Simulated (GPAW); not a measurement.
Runs of GPAW 26.7.0 on NbW. It takes space group Fm-3m (No. 225, cubic). The conventional cell has a = 5.347 Å, b = 5.347 Å, c = 5.347 Å, α = 90.00°, β = 90.00°, γ = 90.00°. Nb (site symmetry m-3m) has 6 W at 2.67 Å as nearest neighbours. Around W (site symmetry m-3m) lie 6 Nb at 2.67 Å. The cell was built by a generator and needn't be a form met in nature.

```csv
task,level,potentials or basis,cell,k mesh,cutoff (eV),optimizer,fmax,max steps,eigensolver,kernel,gap on the mesh (eV),pressure (GPa),relaxed volume (Å³/atom)
relaxation of cell and atoms,PBE,"GPAW PAW data sets (gpaw-data 1.2.1), pw",relaxed,6 × 6 × 6,600,BFGS,0.02 eV/Å,60,-,-,none,0.0,(a)
relaxation of cell and atoms,r2SCAN,"GPAW PAW data sets (gpaw-data 1.2.1), pw",relaxed,6 × 6 × 6,600,BFGS,0.02 eV/Å,60,-,-,none,-0.2,19.10
relaxation of cell and atoms,SCAN,"GPAW PAW data sets (gpaw-data 1.2.1), pw",relaxed,6 × 6 × 6,600,BFGS,0.02 eV/Å,60,-,-,none,0.0,(b)
relaxation of cell and atoms,PW91,"PAW data sets generated in the run's folder for this functional, pw",relaxed,6 × 6 × 6,600,BFGS,0.02 eV/Å,60,-,-,none,0.0,19.16
relaxation of cell and atoms,TPSS,"GPAW PAW data sets (gpaw-data 1.2.1), pw",relaxed,6 × 6 × 6,600,BFGS,0.02 eV/Å,60,davidson,-,none,0.0,18.79
energy-loss spectrum,PBE,"GPAW PAW data sets (gpaw-data 1.2.1), other valence, pw",as given,7 × 7 × 7,400,-,-,-,-,RPA,none,-,-
relaxation of cell and atoms,revPBE,"the program's PAW data sets (release 1.2.1) made for this functional, pw",relaxed,6 × 6 × 6,600,BFGS,0.02 eV/Å,60,-,-,none,0.0,19.43
relaxation of cell and atoms,PBEsol,"PAW data sets generated in the run's folder for this functional, pw",relaxed,6 × 6 × 6,600,BFGS,0.02 eV/Å,60,-,-,none,0.1,18.46
```

Alike in all rows: no spin polarisation; smearing fermi-dirac 0.05 eV.

**Question.** Fill in the values left out.

**Answer.** (a) 19.17; (b) 18.70.

Caveats: the real-space grid changes only in steps as the cell moves (some runs); the PAW data sets were made with another functional, which shifts forces and pressure a little (some runs); the highest transitions drop out of the frequency grid (some runs).

A k mesh can miss the band edges, and the runs leave out spin-orbit coupling on Nb, W.

A gap of «none» marks a metal or a gap under the smearing width.

Not every run made on this cell is shown here.

Run times: 8 timed runs behind this (inputs of 2 atoms) took 35 s to 4.4 min of wall time each (median 44 s), on one thread of Arm Neoverse V1 or Arm Neoverse V2. Of these: PBE cell relaxation, 35 s; revPBE cell relaxation, 36 s; PW91 cell relaxation, 39 s; r2SCAN cell relaxation, 47 s; SCAN cell relaxation, 2.8 min; TPSS cell relaxation, 2.8 min. The times give a sense of scale, and aren't a controlled comparison. The hosts were shared, so the times are rough.
